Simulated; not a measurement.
All numbers below come from an electronic-structure code, DFT PBE, scalar-relativistic, plane waves, PAW. Settings: cutoff 420 eV, Γ-centred meshes spaced at most about 0.3 Å⁻¹, and about 0.25 Å⁻¹ or finer for metals (2π included), Gaussian smearing. No spin polarisation.

These are static total energies at zero pressure.

Two forms of GaCu₃Au were relaxed alike.

A. Space group Pm-3m (No. 221), cubic, a = 4.800 Å. Ga has 12 Cu at 3.39 Å; Cu is surrounded by 2 Au at 2.40 Å, 4 Ga at 3.39 Å and 8 Cu at 3.39 Å; Au has 6 Cu at 2.40 Å.

B. Space group Pm-3m (No. 221), cubic, a = 4.445 Å. Ga is surrounded by 6 Cu at 2.22 Å; Cu has 2 Ga at 2.22 Å, 4 Au at 3.14 Å and 8 Cu at 3.14 Å; around Au lie 12 Cu at 3.14 Å.

Problem. Which placement of the atoms is lower in energy, and by how much?

Solution. B is lower, by 105 meV/atom. The two share one framework of sites and differ in which element sits where. A has the antiperovskite type, space group Pm-3m (No. 221), 22.1 Å³/atom and no gap on its mesh; B has the antiperovskite type, space group Pm-3m (No. 221), 17.6 Å³/atom and no gap. Counting all near atoms (those within 1.25 times the shortest distance at each site; a plus sign parts nearer from farther groups), A has Ga 12+8, Cu 2, Au 6 and B has Ga 6, Cu 2, Au 12+8. The denser one is the lower, and pressure would at first widen the difference. Even the lower one lies +0.62 eV/atom against the reference forms of the elements (uncorrected), so neither is stable at this level. Both come from invented guesses. The lowest form computed isn't among them: it has space group Cmmm (No. 65), 18.1 Å³/atom and lies 174 meV/atom below the best shown.

Spin–orbit coupling, which can matter for Au, is left out. Cells relaxed within their symmetry can be saddle points.
